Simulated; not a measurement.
Theory: DFT PBE, scalar-relativistic, plane waves, PAW. Settings: cutoff 420 eV, Γ-centred meshes spaced at most about 0.3 Å⁻¹, and about 0.25 Å⁻¹ or finer for metals (2π included), Gaussian smearing. No spin polarisation.

Formation energies are uncorrected and refer to the elements' standard structures at the same level. The references include grey tin.

Temperature and zero-point effects are left out. The comparison covers the computed candidates alone.

A search for Li2Y2Sn gave 5 distinct relaxed structures. Coordination counts all near atoms (those within 1.25 times the shortest distance at each site; a plus sign parts nearer from farther groups; a slash parts the counts of unlike sites). Cells relaxed within their symmetry can be saddle points.

Task: Which structure of Li2Y2Sn came out lowest?

Result: The one with space group P4/mbm (No. 127), reached from: Tb2CdCu2 type (P4/mbm). It has a = 7.042 Å, c = 4.724 Å, 23.4 Å³/atom, no gap on the mesh. Li is surrounded by 1 Li at 2.56 Å, 2 Sn at 2.77 Å, 2 Y at 3.01 Å and 4 Y at 3.25 Å; Y has 2 Li at 3.01 Å, 4 Li at 3.25 Å, 4 Sn at 3.49 Å and 5 Y at 3.64–3.66 Å; Sn is surrounded by 4 Li at 2.77 Å and 8 Y at 3.49 Å. Its energy over the elements is −0.28 eV/atom. A negative formation energy is needed for stability but isn't enough: competing phases decide. An observed structure of this formula, if there is one, may be missing.

```cif
data_structure
_symmetry_space_group_name_H-M 'P4/mbm'
_symmetry_Int_Tables_number 127
_cell_length_a 7.0415
_cell_length_b 7.0415
_cell_length_c 4.7241
_cell_angle_alpha 90.000
_cell_angle_beta 90.000
_cell_angle_gamma 90.000
_cell_volume 234.24
loop_
_atom_site_label
_atom_site_type_symbol
_atom_site_symmetry_multiplicity
_atom_site_Wyckoff_symbol
_atom_site_fract_x
_atom_site_fract_y
_atom_site_fract_z
_atom_site_occupancy
Li1 Li 4 g 0.12831 0.62831 0.00000 1
Y1 Y 4 h 0.68384 0.18384 0.50000 1
Sn1 Sn 2 a 0.00000 0.00000 0.00000 1
```

Task: How much higher is the P3m1 structure with 25.3 Å³/atom and coordination Li 11, Y 8/3+6, Sn 11 (reached from: Mg2ZnSb2 type (P3m1))?

Result: 100 meV/atom. It has no gap on its mesh.

Task: How much higher is the Cmmm structure with 24.4 Å³/atom and coordination Li 2+7, Y 13, Sn 12 (reached from: Y2InNi2 type (Cmmm))?

Result: 55 meV/atom. It has no gap on its mesh.

Some types were kept out of the candidates beforehand, so the set may lack a known form.
